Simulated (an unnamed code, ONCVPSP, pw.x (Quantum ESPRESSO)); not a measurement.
## From atom to crystal: ONCV potential for Ru

```json
{"Element": "Ru (Z = 44)", "Generator": "ONCVPSP 4.0.1.1 (patched build)", "Type": "optimised norm-conserving Vanderbilt (ONCV)", "Functional": "PBEsol", "Relativity": "scalar-relativistic", "Frozen core": "[Ar] 3d10 4s2", "Valence charge": "14", "Reference configuration": "4p6 4d7.5 5s0.5", "Partial waves": "5s: rc 2.55 bohr, ncon 4, nbas 7, qcut 2.2 1/bohr, 2 projectors, debl 2.2 Ha; 4p: rc 1.35 bohr, ncon 4, nbas 8, qcut 9.3 1/bohr, 2 projectors, debl 3.4 Ha; 4d: rc 1.40 bohr, ncon 4, nbas 8, qcut 6.9 1/bohr, 2 projectors, debl 3.4 Ha", "Local potential": "polynomial inside 1.00 bohr (lpopt 5, dvloc0 3 Ha)", "Core correction": "none"}
```

Atomic tests: cutoffs needed: 32 Ha and 71 Ha (the cutoffs (Ha) at which the residual kinetic energy of the hardest occupied pseudo-wave falls to 1 and 0.1 mHa per electron); ghost test: ghosts flagged at negative energy: s at -122.9 eV; GHOST(+) flagged for s at 92.4 eV; a true bound ghost makes a file unfit for plane-wave use; largest excitation error: -19 meV (all-electron minus pseudo) for 4p6 4d6 5s1 5p1, out of 4 test configurations.

Crystal test: fcc Ru in pw.x 7.5, no spin, 15³ k-points, Fermi–Dirac smearing 0.01 Ry, cutoffs 165/660 Ry. The reference is all-electron LAPW (unnamed code) with the same functional, mesh and smearing; V0 and B0 come from Birch–Murnaghan fits to the pressures at five volumes. Errors are pseudo minus all-electron; Δ is the rms difference of the E(V) curves that follow from these fits, minima aligned, over ±6 % about the mean V0. Mesh and smearing are coarse, so the numbers serve the comparison and aren't converged zero-temperature values; the lattice is a test structure that the element need not adopt.

All-electron: a0 = 3.770 Å (V0 = 13.40 Å³/atom), B0 = 338.1 GPa.

Task: How far does the potential miss the all-electron equation of state?

Result: mean pressure error (GPa): +26.60. The pressure does not cross zero within the volumes sampled, so no fit is given. This is a poor potential for the solid. Note: ghosts flagged at negative energy: s at -122.9 eV; GHOST(+) flagged for s at 92.4 eV. A true bound ghost makes a file unfit for plane-wave use.

| V (Å³/atom) | P all-electron (GPa) | P pseudo (GPa) |
| --- | --- | --- |
| 12.682 | 21.13 | 50.09 |
| 13.016 | 10.45 | 38.38 |
| 13.350 | 1.19 | 27.93 |
| 13.684 | -6.81 | 18.59 |
| 14.018 | -13.74 | 10.26 |

Task: At the middle volume, how do free energy and pressure move when the wave cutoff is lowered (ecutrho kept at four times it)?

Result:

```tsv
cutoff (Ry)	shift of F (meV/atom)	shift of P (GPa)
74	+813.3	-40.44
99	+112.3	-6.85
132	+9.6	-0.83
```

The run at the middle volume (120 k-points, 10 iterations) took about 40 s on one core of a shared host (AMD EPYC 9R45 96-Core Processor, 96 threads, 376 GiB, load 29).
